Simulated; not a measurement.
All numbers below come from an electronic-structure code, DFT PBE, scalar-relativistic, plane waves, PAW. Settings: cutoff 420 eV, Γ-centred meshes spaced at most about 0.3 Å⁻¹, and about 0.25 Å⁻¹ or finer for metals (2π included), Gaussian smearing. Collinear spin in cells that started with moments and kept them past the coarse steps, no spin elsewhere.

All energies are static (0 K, no zero-point motion). All come from trial cells, and lower structures may exist.

**Question.** Which of these relaxed structures of MgRuO is the lowest in energy?
A.

```xyz
6
Lattice="3.4691 0.0000 0.0000 -1.7346 3.0044 0.0000 0.0000 0.0000 8.5285" Properties=species:S:1:pos:R:3 pbc="T T T"
Mg    0.0000    0.0000    4.2643
Mg    0.0000    0.0000    0.0000
Ru    0.0000    2.0029    2.1321
Ru    1.7346    1.0015    6.3964
O     1.7346    1.0015    2.1321
O     0.0000    2.0029    6.3964
```

B.

```xyz
3
Lattice="3.8357 0.0000 0.0000 0.0000 3.8357 0.0000 0.0000 0.0000 3.6821" Properties=species:S:1:pos:R:3 pbc="T T T"
Mg    1.9179    1.9179    0.0000
Ru    0.0000    0.0000    0.0000
O     1.9179    1.9179    1.8411
```

C.

```xyz
3
Lattice="3.0941 0.0000 0.0000 0.0000 3.0941 0.0000 0.0000 0.0000 4.0062" Properties=species:S:1:pos:R:3 pbc="T T T"
Mg    1.5471    1.5471    2.0031
Ru    0.0000    0.0000    0.0000
O     1.5471    1.5471    0.0000
```

**Answer.** C. It has space group P4/mmm (No. 123); the next, A, with space group P6_3/mmc (No. 194), lies 270 meV/atom higher. Largest moments: C 0.0 μB, A 0.4 μB, B 2.1 μB. Counting O atoms around Mg and Ru (those within 1.25 times the shortest such distance or 1.15 times the sum of covalent radii, 1.27 where that leaves under three; the shortest distance is added where it exceeds 1.18 times the sum of covalent radii), the lowest has Mg 2, Ru 4 and the next has Mg 6 from 2.9 Å, Ru 3.

The magnetic state reached may not be the lowest. Cells relaxed within their symmetry can be saddle points. Some structure types and database cells were kept out of the candidates from the start, so a known form may be missing.

Cost: 3 of the runs behind this (PBE cell relaxation; inputs of 3 to 6 atoms) took 4.5 to 11 min of wall time each, on one thread of Intel Xeon at 2.5 GHz (Skylake/Cascade Lake). Launch command: `dft run input.yaml --threads 1 --pin off --max-ram 2560MiB --backend cpu --events-out ev --progress --plain --runs-dir out`. The hosts were shared with other jobs. The program was a development build.
